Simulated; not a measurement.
Level: PBE, no spin polarisation; 420 eV; 4×3×3 Γ-centred mesh; gaussian occupations (width 0.1849 eV); the program, fixed geometry.

Computed maps in the lattice plane spanned by a (left to right, 7.03 Å, 21 points from zero) and b (bottom to top, 8.97 Å, 26 points from zero), 64° apart, at height 0.015 along c. The fields are smooth PAW ones with compensation charges, not the true ones near nuclei.

Valence density. Digits on a logarithmic scale: 0 up to 0.03 e/Å³, each further digit a factor of 1.6, 9 from 1.3 e/Å³ up:
```
000000000000000000000
000000000000000000000
121100000011110000000
345421000112221000002
578764100123332210013
689997410123443320014
699999631123444321013
589899852112344432102
479999963112334432101
147999863101233332100
014677753000112221100
001244432000001111000
000012210000001111000
000011110000002333200
000012221000013566531
100122332210024789864
410123333321025799997
631123344321114799999
741112344432113689999
852012334432111479999
742001233332100146888
531000122322100013566
210000011221100000123
000000000011000000000
000000000000000000000
000000000000000000000
```

ELF. Ten even steps from '0' (0.01) to '9' (0.88):
```
000000000000000000000
000000000111110000000
011000001344332100000
567520001456654310002
899985001467776530004
999999500268888751005
997379930157888863004
897008970026888874101
599738982014788875200
069999994002577775300
015899973000345654310
000145531000011111100
000000000000000000000
000100000000000121000
001344443210004788730
100367776530016999996
500267787751017998899
920157788764005994179
960036777775102898249
971015677776300499989
971003456666410059999
741001334444420003788
210000122233320000123
000000001111110000000
000000000000000000000
000000000000000000000
```

The cell is Rb$_{4}$Sn$_{2}$SbAs$_{3}$. Which atoms lie within 0.2 Å of this plane, and where (fractions of a and b)?

Rb at (0.16, 0.69), Rb at (0.84, 0.31). The whole cell:
```yaml
crystal:
  lattice:
    - [0.11495, -0.11793, 7.02752]
    - [7.32870, -3.62841, 3.69277]
    - [7.40854, 3.99357, -3.46138]
  atoms:
    - { symbol: Rb, position: [0.33255, 0.02108, 0.69186] }
    - { symbol: Rb, position: [0.65830, 0.98795, 0.30448] }
    - { symbol: Rb, position: [0.16374, 0.69364, 0.01543] }
    - { symbol: Rb, position: [0.83585, 0.30650, 0.98748] }
    - { symbol: Sn, position: [0.24987, 0.50445, 0.49715] }
    - { symbol: Sn, position: [0.76332, 0.49565, 0.50896] }
    - { symbol: As, position: [0.31448, 0.78508, 0.42516] }
    - { symbol: As, position: [0.67830, 0.21548, 0.57706] }
    - { symbol: Sb, position: [0.18574, 0.41529, 0.79283] }
    - { symbol: As, position: [0.81252, 0.58006, 0.21718] }
```

Origin: a cell with a point defect, so it need not be a known compound. Caveats: atoms or cell far from equilibrium; wide smearing.

Timing: the run behind this (10 atoms in its input) needed 2.5 min of wall time on 2 threads (processor not recorded). The program was a development build.
